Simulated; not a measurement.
## Energy ranking of ScTi4Sn structures

The calculation used DFT PBE, scalar-relativistic, plane waves, PAW. All cells share a 420 eV cutoff and Γ-centred k meshes spaced at most about 0.3 Å⁻¹ (about 0.25 or finer for metals, 2π included). Spin is collinear.

The zero of energy is the elements' standard structures at the same level; no fitted shifts are applied. The references include grey tin.

All energies are static (0 K, no zero-point motion). The comparison covers the computed candidates alone. Another magnetic order may lie lower.

Invented guesses were relaxed alike, and ends that match in structure, energy and magnetic state were merged. ΔE counts from the first row. Coordination counts all near atoms (those within 1.25 times the shortest distance at each site; a plus sign parts nearer from farther groups). The ends were matched against large subsets of the Crystallography Open Database and the Materials Project, so a missing match doesn't prove that a structure is unreported.

| # | reached from | type and space group | atoms | Å³/atom | coordination | ΔE (meV/atom) | gap on mesh (eV) | moments | in databases |
| --- | --- | --- | --- | --- | --- | --- | --- | --- | --- |
| 1 | CeEuAl4 type (F-43m) | F-43m (No. 216) | 6 | 19.4 | Sc 16, Ti 6+6, Sn 16 | 0 | 0.00 | parallel, 0.7 μB | no match |
| 2 | BaSrI4 type (P4/mmm) | P4/mmm (No. 123) | 6 | 21.8 | Sc 8+4, Ti 4+2, Sn 8+4 | 468 | 0.00 | parallel, 0.3 μB | no match |
| 3 | RbClO4 type (F-43m) | F-43m (No. 216) | 6 | 37.3 | Sc 12+6, Ti 4, Sn 4 | 1404 | 0.00 | parallel, 0.8 μB | no match |

The lowest: Space group F-43m (No. 216), cubic, a = 7.756 Å. Sc is surrounded by 12 Ti at 3.21 Å and 4 Sn at 3.36 Å; Ti is surrounded by 6 Ti at 2.68–2.80 Å, 3 Sc at 3.21 Å and 3 Sn at 3.22 Å; around Sn lie 12 Ti at 3.22 Å and 4 Sc at 3.36 Å. Its energy over the elements is +0.02 eV/atom. The formation energy is too near zero to say whether this cell lies below the elements. An observed structure of this formula, if there is one, may be missing.

```
Sc Ti Sn
1.0
     0.00000    3.87788    3.87788
     3.87788    0.00000    3.87788
     3.87788    3.87788    0.00000
Sc Ti Sn
1 4 1
Cartesian
  3.8779 3.8779 3.8779
  2.8881 2.8881 0.9898
  2.8881 0.9898 2.8881
  0.9898 2.8881 2.8881
  0.9898 0.9898 0.9898
  5.8168 5.8168 5.8168
```

The second: Space group P4/mmm (No. 123), tetragonal, a = 3.593 Å, c = 10.127 Å. Ti has 4 Ti at 2.54 Å, 2 Sn at 2.99 Å and 2 Sc at 3.22 Å; around Sc lie 8 Ti at 3.22 Å and 4 Sc at 3.59 Å; Sn is surrounded by 8 Ti at 2.99 Å and 4 Sn at 3.59 Å. Counting all near atoms, the first has Sc 16, Ti 6+6, Sn 16 and the second has Sc 8+4, Ti 4+2, Sn 8+4. Cells relaxed within their symmetry can be saddle points.

```cif
data_structure
_symmetry_space_group_name_H-M 'P4/mmm'
_symmetry_Int_Tables_number 123
_cell_length_a 3.5934
_cell_length_b 3.5934
_cell_length_c 10.1271
_cell_angle_alpha 90.000
_cell_angle_beta 90.000
_cell_angle_gamma 90.000
_cell_volume 130.77
loop_
_atom_site_label
_atom_site_type_symbol
_atom_site_symmetry_multiplicity
_atom_site_Wyckoff_symbol
_atom_site_fract_x
_atom_site_fract_y
_atom_site_fract_z
_atom_site_occupancy
Ti1 Ti 4 i 0.00000 0.50000 0.26392 1
Sc1 Sc 1 c 0.50000 0.50000 0.00000 1
Sn1 Sn 1 b 0.00000 0.00000 0.50000 1
```

Some structure types and database cells were kept out of the candidates from the start, so a known form may be missing.
